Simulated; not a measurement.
Theory: DFT PBE, scalar-relativistic, plane waves, PAW. All cells share a 420 eV cutoff and Γ-centred k meshes spaced about 0.3 Å⁻¹ or finer (0.25 for metals, 2π included). Collinear spin where magnetic atoms keep a moment.

Relaxed structures of Ti2PdS2, with energies over the first row. Coordination counts S atoms around Pd and Ti (those within 1.25 times the shortest such distance or 1.15 times the sum of covalent radii; a plus sign parts nearer from farther groups).

```
#    form               sites  V (Å³/atom)  coordination  ΔE (meV/atom)     moments
1  I4/mmm  Ti 4e; Pd 2a; S 4e         15.5  Ti 4+1, Pd 2              0  no moments
2  P4/mmm  Ti 2g; Pd 1c; S 2h         19.2    Ti 4, Pd 2             31  no moments
```

A further structure, relaxed alike (no moments):

Space group P4/mbm (No. 127). a = 6.844 Å, b = 6.844 Å, c = 3.113 Å, α = 90.00°, β = 90.00°, γ = 90.00°
```tsv
atom	site	symmetry	x	y	z
Ti	4h	m.2m	0.3532	0.1468	0.5000
Pd	2a	4/m..	0.0000	0.0000	0.0000
S	4g	m.2m	0.3524	0.8524	0.0000
```

Question: Where does it fall in the ranking, and at what energy?

Answer: It is the highest, 46 meV/atom above row 1, with space group P4/mbm (No. 127) and 14.6 Å³/atom. Counting S atoms around Pd and Ti, this cell has Ti 6, Pd 4 and row 1 has Ti 4+1, Pd 2. Around Ti lie 6 S at 2.53–2.55 Å, 1 Ti at 2.84 Å, 4 Pd at 3.05 Å and 2 Ti at 3.11 Å; Pd is surrounded by 4 S at 2.61 Å, 8 Ti at 3.05 Å and 2 Pd at 3.11 Å; S is surrounded by 6 Ti at 2.53–2.55 Å, 2 Pd at 2.61 Å, 1 S at 2.86 Å and 2 S at 3.11 Å.

The k mesh leaves some 4 meV/atom of noise in the energy of each metallic cell. No dispersion correction is applied, so the spacing and binding between layers, chains or molecules are poorly described (P4/mmm), and this can change margins and order among such cells. Trial moments fell under 0.15 μB along the way in I4/mmm, P4/mmm and P4/mbm; another start might hold them. With atoms moved at random, row 2 ended within 5 meV/atom of its own energy, in a cell of lower symmetry. Other cells relaxed within their symmetry can be saddle points.

Wall time of the runs, where recorded: PBE cell relaxation (6 runs, 5 to 10 atoms), 1.8 to 3 min each on one thread; PBE phonon run, 7 min on 3 threads. They ran on Intel Xeon Platinum 8488C (Sapphire Rapids). Launch command of the longest: `dft run input.yaml --threads 3 --pin off --max-ram 7680MiB --backend cpu --events-out ev --progress --plain --runs-dir out`. Each time covers all that its run computed. The hosts were shared, and the program was a development build.
